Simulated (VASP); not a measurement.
# HfO2 (Fm-3m) in VASP: settings compared

One crystal, HfO2, is run at these levels: LDA, HSE06; tasks: single point.

Program: VASP 6.6.1. These are calculated values, not measurements. Logs are shortened: lines on timing, memory, paths and dates and some standing lists are left out, and cuts for length are marked.

### Step 1. Starting point

Symmetry: Fm-3m, No. 225, cubic system. The conventional cell has a = 5.200 Å, b = 5.200 Å, c = 5.200 Å, α = 90.00°, β = 90.00°, γ = 90.00°. Hf (site symmetry m-3m) is surrounded by 8 O at 2.25 Å. O (site symmetry -43m) has 4 Hf at 2.25 Å as nearest neighbours.

The cell was built by a generator and needn't be a form met in nature.

### Step 2. Single point, LDA

INCAR reads:

```
PREC = Accurate
ENCUT = 700
EDIFF = 1E-6
ISMEAR = 0
SIGMA = 0.05
LREAL = False
LASPH = True
NELM = 100
ALGO = Fast
ISIF = 2
LWAVE = False
LCHARG = False
```

KPOINTS reads:

```
Automatic mesh
0
Gamma
  6 6 6
```

POSCAR reads:

```
HfO2
1.0
    0.0000000000      2.6000000000      2.6000000000
    2.6000000000      0.0000000000      2.6000000000
    2.6000000000      2.6000000000      0.0000000000
Hf O
1 2
Direct
    0.0000000000      0.0000000000      0.0000000000
    0.2500000000      0.2500000000      0.2500000000
    0.7500000000      0.7500000000      0.7500000000
```

Potentials or basis: VASP PAW LDA potentials, release 64 (Hf_pv, O).

On the command line:

```
cat potpaw_LDA.64/Hf_pv/POTCAR potpaw_LDA.64/O/POTCAR > POTCAR
mpirun -np 1 vasp_std > vasp.out
```

OUTCAR:

```text
PREC = Accurate
   ENCUT = 700
   EDIFF = 1E-6
   ISMEAR = 0
   LREAL = False
   LASPH = True
   NELM = 100
   ISIF = 2

 ion  position               nearest neighbor table
   1  0.000  0.000  0.000-   3 2.25   3 2.25   3 2.25   2 2.25   3 2.25   2 2.25   2 2.25   2 2.25

   2  0.250  0.250  0.250-   1 2.25   1 2.25   1 2.25   1 2.25
   3  0.750  0.750  0.750-   1 2.25   1 2.25   1 2.25   1 2.25

  LATTYP: Found a face centered cubic cell.
 ALAT       =     5.2000000000

  Lattice vectors:

 A1 = (   0.0000000000,   2.6000000000,   2.6000000000)
 A2 = (   2.6000000000,   0.0000000000,   2.6000000000)
 A3 = (   2.6000000000,   2.6000000000,   0.0000000000)

Analysis of symmetry for initial positions (statically):
=====================================================================
 Subroutine PRICEL returns:
 Original cell was already a primitive cell.

 Routine SETGRP: Setting up the symmetry group for a
 face centered cubic supercell.

 Subroutine GETGRP returns: Found 48 space group operations
 (whereof 48 operations were pure point group operations)
 out of a pool of 48 trial point group operations.

The static configuration has the point symmetry O_h .

Analysis of symmetry for dynamics (positions and initial velocities):
=====================================================================
 Subroutine PRICEL returns:
 Original cell was already a primitive cell.

 Routine SETGRP: Setting up the symmetry group for a
 face centered cubic supercell.

 Subroutine GETGRP returns: Found 48 space group operations
 (whereof 48 operations were pure point group operations)
 out of a pool of 48 trial point group operations.

The dynamic configuration has the point symmetry O_h .

 Subroutine INISYM returns: Found 48 space group operations
 (whereof 48 operations are pure point group operations),
 and found     1 'primitive' translations

----------------------------------------------------------------------------------------

                                     Primitive cell

  volume of cell :      35.1520

  direct lattice vectors                    reciprocal lattice vectors
     0.000000000  2.600000000  2.600000000    -0.192307692  0.192307692  0.192307692
     2.600000000  0.000000000  2.600000000     0.192307692 -0.192307692  0.192307692
     2.600000000  2.600000000  0.000000000     0.192307692  0.192307692 -0.192307692

  length of vectors
     3.676955262  3.676955262  3.676955262     0.333086694  0.333086694  0.333086694

  position of ions in fractional coordinates (direct lattice)
     0.000000000  0.000000000  0.000000000
     0.250000000  0.250000000  0.250000000
     0.750000000  0.750000000  0.750000000

  ion indices of the primitive-cell ions
   primitive index   ion index
                 1           1
                 2           2
                 3           3

----------------------------------------------------------------------------------------

 KPOINTS: Automatic mesh

Automatic generation of k-mesh.
 Grid dimensions read from file:
 generate k-points for:    6    6    6

 Generating k-lattice:

  Cartesian coordinates                     Fractional coordinates (reciprocal lattice)
    -0.032051282  0.032051282  0.032051282     0.166666667  0.000000000  0.000000000
     0.032051282 -0.032051282  0.032051282     0.000000000  0.166666667  0.000000000
     0.032051282  0.032051282 -0.032051282     0.000000000  0.000000000  0.166666667

  Length of vectors
     0.055514449  0.055514449  0.055514449

  Shift w.r.t. Gamma in fractional coordinates (k-lattice)
     0.000000000  0.000000000  0.000000000

 Subroutine IBZKPT returns following result:
 ===========================================

 Found     16 irreducible k-points:

 Following reciprocal coordinates:
            Coordinates               Weight
  0.000000  0.000000  0.000000      1.000000
  0.166667  0.000000  0.000000      8.000000
  0.333333  0.000000  0.000000      8.000000
  0.500000  0.000000  0.000000      4.000000
  0.166667  0.166667  0.000000      6.000000
  0.333333  0.166667  0.000000     24.000000
[... 8 lines left out ...]
 -0.333333  0.333333  0.166667     24.000000
 -0.333333  0.500000  0.166667     12.000000
   k-points           NKPTS =     16   k-points in BZ     NKDIM =     16   number of bands    NBANDS=     15
   number of dos      NEDOS =    301   number of ions     NIONS =      3
   total plane-waves  NPLWV =  32768
   dimension x,y,z NGX =    32 NGY =   32 NGZ =   32
   dimension x,y,z NGXF=    64 NGYF=   64 NGZF=   64
   ions per type =               1   2
   NGX,Y,Z   is equivalent  to a cutoff of  14.47, 14.47, 14.47 a.u.
   NGXF,Y,Z  is equivalent  to a cutoff of  28.94, 28.94, 28.94 a.u.
 SYSTEM =  unknown system
   PREC   = accura    normal or accurate (medium, high low for compatibility)
   ISTART =      0    job   : 0-new  1-cont  2-samecut
   ICHARG =      2    charge: 1-file 2-atom 10-const
   ISPIN  =      1    spin polarized calculation?
   LNONCOLLINEAR =      F non collinear calculations
   LSORBIT =      F    spin-orbit coupling
   LASPH  =      T    aspherical Exc in radial PAW
   ENCUT  =  700.0 eV  51.45 Ry    7.17 a.u.   7.93  7.93  7.93*2*pi/ulx,y,z
   NELM   =    100;   NELMIN=  2; NELMDL= -5     # of ELM steps
   EDIFF  = 0.1E-05   stopping-criterion for ELM
   LREAL  =      F    real-space projection
   EDIFFG = 0.1E-04   stopping-criterion for IOM
   NSW    =      0    number of steps for IOM
   IBRION =     -1    ionic relax: 0-MD 1-quasi-New 2-CG
   NFREE  =      0    steps in history (QN), initial steepest desc. (CG)
   ISIF   =      2    stress and relaxation
   ISYM   =      2    0-nonsym 1-usesym 2-fastsym
   POTIM  = 0.5000    time-step for ionic-motion
   TEBEG  =    0.0;   TEEND  =   0.0 temperature during run
   PSTRESS=    0.0 pullay stress
   NELECT =      22.0000    total number of electrons
   NUPDOWN=      -1.0000    fix difference up-down
   EMIN   =  10.00;   EMAX   =-10.00  energy-range for DOS
   EFERMI =   0.00;   METHOD = LEGACY
   ISMEAR =     0;   SIGMA  =   0.05  broadening in eV -4-tet -1-fermi 0-gaus
   EFERMI_NEDOS =   21; number of points for ismear=-14 and -15
   IALGO  =     68    algorithm
   IMIX   =      4    mixing-type and parameters
     AMIX     =   0.40;   BMIX     =  1.00
     AMIX_MAG =   1.60;   BMIX_MAG =  1.00
  volume/ion in A,a.u.               =      11.72        79.07
  Fermi-wavevector in a.u.,A,eV,Ry     =   1.400336  2.646252 26.680236  1.960942
  Thomas-Fermi vector in A             =   2.523307
   LORBIT       =      0    0 simple, 1 ext, 2 COOP (PROOUT), +10 PAW based schemes
   GGA     = CA    functional components
   LHFCALC =     F    Hartree Fock is set to
   AEXX    =    0.0000 exact exchange contribution
   IVDW    =     0    specifies the selected vdW correction
   LEPSILON=     F    determine dielectric tensor
   LRPA    =     F    only Hartree local field effects (RPA)
 non-spin polarized calculation
 RMM-DIIS sequential band-by-band and
 Gauss-broadening in eV      SIGMA  =   0.05
  energy-cutoff  :      700.00
  volume of cell :       35.15
 maximum number of plane-waves:      1492
   NGX = 15   NGY = 15   NGZ = 15

 number of electron      22.0000001 magnetization

 Free energy of the ion-electron system (eV)
  ---------------------------------------------------
  ext. energy  EPLUGINS =         0.00000000
  ---------------------------------------------------
  free energy    TOTEN  =       -32.67197464 eV

  energy without entropy =      -32.67197464  energy(sigma->0) =      -32.67197464

 E-fermi :   3.6637     XC(G=0): -11.9204

 val. band max:        3.4025259428   @ k =   0.5000   0.5000   0.0000
 cond. band min:       6.7991223352   @ k =   0.5000   0.5000   0.0000
 fundamental gap:      3.3965963923
 Fermi energy:         3.6637493894

 k-point     1 :       0.0000    0.0000    0.0000
  band No.  band energies     occupation
      1     -26.4306      2.00000
      2     -26.4306      2.00000
      3     -26.4306      2.00000
      4     -14.6025      2.00000
      5     -11.8188      2.00000
      6      -1.5522      2.00000
      7      -1.5522      2.00000
      8      -1.5522      2.00000
      9       2.8261      2.00000
     10       2.8261      2.00000
     11       2.8261      2.00000
     12       6.9062      0.00000
     13       6.9062      0.00000
     14       8.4931      0.00000
     15      12.8473      0.00000

 k-point     2 :       0.1667    0.0000    0.0000
  band No.  band energies     occupation
      1     -26.5118      2.00000
      2     -26.4400      2.00000
      3     -26.4400      2.00000
      4     -14.2962      2.00000
      5     -12.0667      2.00000
      6      -1.3148      2.00000
      7      -1.3148      2.00000
      8      -0.9242      2.00000
      9       2.0812      2.00000
     10       2.3978      2.00000
     11       2.3978      2.00000
     12       7.3086      0.00000
     13       7.3086      0.00000
     14       9.4552      0.00000
     15      11.9185      0.00000

 k-point     3 :       0.3333    0.0000    0.0000
  band No.  band energies     occupation
      1     -26.6674      2.00000
      2     -26.4585      2.00000
      3     -26.4585      2.00000
      4     -13.6909      2.00000
      5     -12.4588      2.00000
      6      -0.8259      2.00000
      7      -0.8259      2.00000
      8       0.2691      2.00000
      9       0.9436      2.00000
     10       1.8209      2.00000
     11       1.8209      2.00000
     12       7.6289      0.00000
     13       7.6289      0.00000
     14       9.6488      0.00000
     15      12.1521      0.00000
[... 199 lines left out ...]
 k-point    15 :      -0.3333    0.3333    0.1667
  band No.  band energies     occupation
      1     -26.6739      2.00000
      2     -26.5992      2.00000
      3     -26.5026      2.00000
      4     -12.9984      2.00000
      5     -12.7749      2.00000
      6      -1.2701      2.00000
      7      -1.2537      2.00000
      8       0.4737      2.00000
      9       1.1368      2.00000
     10       2.2295      2.00000
     11       2.6766      2.00000
     12       7.6314      0.00000
     13       7.9889      0.00000
     14       9.7266      0.00000
     15      10.2919      0.00000

 k-point    16 :      -0.3333    0.5000    0.1667
  band No.  band energies     occupation
      1     -26.7005      2.00000
      2     -26.5824      2.00000
      3     -26.5231      2.00000
      4     -12.9021      2.00000
      5     -12.7908      2.00000
      6      -2.1361      2.00000
      7      -0.7652      2.00000
      8       0.5291      2.00000
      9       1.4632      2.00000
     10       2.0646      2.00000
     11       3.2655      2.00000
     12       7.4303      0.00000
     13       8.2073      0.00000
     14       9.5057      0.00000
     15      10.1684      0.00000

------------------------ aborting loop because EDIFF is reached ----------------------------------------

  FORCE on cell =-STRESS in cart. coord.  units (eV):
  Direction    XX          YY          ZZ          XY          YZ          ZX
  --------------------------------------------------------------------------------------
  -------------------------------------------------------------------------------------
  Total       -6.2602558     -6.2602558     -6.2602558      0.0000000      0.0000000      0.0000000
  in kB     -285.3334069   -285.3334069   -285.3334069      0.0000000      0.0000000      0.0000000
  external PRESSURE =    -285.3334069 kB  Pullay stress =       0.0000000 kB

 VOLUME and BASIS-vectors are now :
 -----------------------------------------------------------------------------
  energy-cutoff  :      700.00
  volume of cell :       35.15
      direct lattice vectors                 reciprocal lattice vectors
     0.000000000  2.600000000  2.600000000    -0.192307692  0.192307692  0.192307692
     2.600000000  0.000000000  2.600000000     0.192307692 -0.192307692  0.192307692
     2.600000000  2.600000000  0.000000000     0.192307692  0.192307692 -0.192307692

 POSITION                                       TOTAL-FORCE (eV/Angst)
 -----------------------------------------------------------------------------------
      0.00000      0.00000      0.00000        -0.000000     -0.000000     -0.000000
      1.30000      1.30000      1.30000        -0.000000     -0.000000     -0.000000
      3.90000      3.90000      3.90000         0.000000      0.000000      0.000000
 -----------------------------------------------------------------------------------
    total drift:                                0.000000     -0.000000      0.000000

  FREE ENERGIE OF THE ION-ELECTRON SYSTEM (eV)
  ---------------------------------------------------
  free  energy   TOTEN  =       -32.6719746402 eV

  energy  without entropy=      -32.6719746402  energy(sigma->0) =      -32.67197464
```

It took 11 s on 1 thread of Intel Xeon Platinum 8259CL at 2.50GHz (Skylake/Cascade Lake), shared host; peak memory 0.16 GiB.

What came out:

* Free energy: -32.6720 eV
* Pressure: -28.5 GPa
* Band gap on the k mesh: 3.40 eV, direct

Levels at points of the mesh, in eV from the valence-band top:
```tsv
k point	band 9	band 10	band 11	band 12	band 13	band 14
(0.00, 0.00, 0.00)	-0.58	-0.58	-0.58	3.50	3.50	5.09
(0.50, 0.00, 0.00)	-2.59	-1.75	-1.75	4.15	4.15	6.24
(0.50, 0.50, 0.00)	-1.43	-1.43	0.00	3.40	4.93	5.92
```

Caveat: the pressure on the cell as given is tens of GPa; spin-orbit coupling is left out, which moves the levels of the heavy elements. LDA gaps usually lie below the measured ones, often by a third to a half.

### Step 3. Single point, HSE06

POSCAR is that of step 2.

INCAR.step1 reads:

```
PREC = Accurate
ENCUT = 700
EDIFF = 1E-5
ISMEAR = 0
SIGMA = 0.05
LREAL = False
LASPH = True
NELM = 100
ALGO = Normal
ISIF = 2
LWAVE = True
LCHARG = False
GGA = PE
```

INCAR.step2 reads:

```
PREC = Accurate
ENCUT = 700
EDIFF = 1E-6
ISMEAR = 0
SIGMA = 0.05
LREAL = False
LASPH = True
NELM = 100
ALGO = Normal
ISIF = 2
LWAVE = False
LCHARG = False
GGA = PE
LHFCALC = True
HFSCREEN = 0.2
PRECFOCK = Normal
ISTART = 1
```

KPOINTS is that of step 2.

Potentials or basis: VASP PAW PBE potentials, release 64 (Hf_pv, O).

On the command line:

```
cat potpaw_PBE.64/Hf_pv/POTCAR potpaw_PBE.64/O/POTCAR > POTCAR
cp INCAR.step1 INCAR
mpirun -np 1 vasp_std > vasp.out
cp INCAR.step2 INCAR
mpirun -np 1 vasp_std > vasp.out
```

It took 57 min on 1 thread of Intel Xeon Platinum 8259CL at 2.50GHz (Skylake/Cascade Lake), shared host; peak memory 0.3 GiB.

The run converged. Its results:

```
Free energy            : -36.0939 eV
Pressure               : -23.4 GPa
Band gap on the k mesh : 5.13 eV, direct
```

Levels at points of the mesh, in eV from the valence-band top:
```tsv
k point	band 8	band 9	band 10	band 11	band 12	band 13	band 14	band 15
(0.00, 0.00, 0.00)	-5.31	-0.63	-0.63	-0.63	5.27	5.27	6.78	11.39
(0.50, 0.00, 0.00)	-3.18	-2.78	-1.93	-1.93	5.94	5.94	7.93	10.41
(0.50, 0.50, 0.00)	-3.61	-1.52	-1.52	0.00	5.13	6.83	7.58	9.19
```

Caveat: so large a pressure means that the cell lies far from this level's equilibrium, or that cutoff or potentials fall short; the potentials were made for another functional, which shifts forces and pressure; spin-orbit coupling is left out, which moves the levels of the heavy elements. A k mesh can miss the band edges.
